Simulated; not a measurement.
## Hf4N polymorphs, one row open

Method: DFT PBE, scalar-relativistic, plane waves, PAW. All cells share a 420 eV cutoff and Γ-centred k meshes spaced at most about 0.3 Å⁻¹ (about 0.25 or finer for metals, 2π included). No spin polarisation.

Temperature and zero-point effects are left out. Rows are sorted by volume; energies count from the lowest form computed. Coordination counts Hf atoms around N (those within 1.25 times the shortest such distance or 1.15 times the sum of covalent radii, 1.27 where that leaves under three). The table shows 5 of 9 forms computed.

```tsv
row	form	source	atoms	coordination	V (Å³/atom)	gap on mesh (eV)	ΔE (meV/atom)
1	Pm-3m	invented	5	N 6	18.4	0	63
2	P-3m1	invented	5	N 6	18.4	0	53
3	R-3m	invented	5	N 6	18.5	0	?
4	P2/m	invented	5	N 6	18.7	0	9
5	Cmce	invented	10	N 6	18.7	0	0
```

The cell of row 3:

```xyz
5
Lattice="1.6058 0.9271 10.3665 -1.6058 0.9271 10.3665 0.0000 -1.8542 10.3665" Properties=species:S:1:pos:R:3 pbc="T T T"
Hf    0.0000    0.0000   19.4396
Hf    0.0000    0.0000    6.4514
Hf    0.0000    0.0000   24.6482
Hf    0.0000    0.0000   11.6599
N     0.0000    0.0000    0.0000
```

Q: Estimate the missing energy, and say where the row ranks.

A: 69 meV/atom, which puts it above row 1, the highest in the table. Counting Hf atoms around N, row 3 and the lowest form (row 5) both have N 6.

An observed structure of this formula, if there is one, may be missing.

For metals, differences of a few meV/atom aren't resolved. Spin–orbit coupling, which can matter for Hf, is left out. Cells relaxed within their symmetry can be saddle points. Some structure types and database cells were kept out of the candidates from the start, so a known form may be missing.

The shared sixfold coordination of N means that the coordination number alone can't explain the energy spread; the difference probably lies largely in how the octahedra are connected and how the Hf layers stack, though Hf–N distances and octahedral distortion may also contribute. In row 3, nitrogen fills whole octahedral layers separated by nitrogen-free Hf slabs. Each octahedron therefore shares edges with its neighbours in the layer, and the resulting N–N repulsion and local strain probably account for much of the 69 meV/atom. Row 1 avoids such crowding but has an fcc-type metal lattice, whereas elemental Hf prefers hcp, so its similar energy suggests a different penalty. The order of these two rows is not firm. The two lowest forms are also the most voluminous, but row 3 is larger than row 2 and yet higher in energy, so density alone doesn't set the order. Metallic behaviour is expected throughout, as nitrogen can take up only a small part of the Hf valence electrons. Stability against separation into Hf and a nitrogen-richer nitride remains untested.
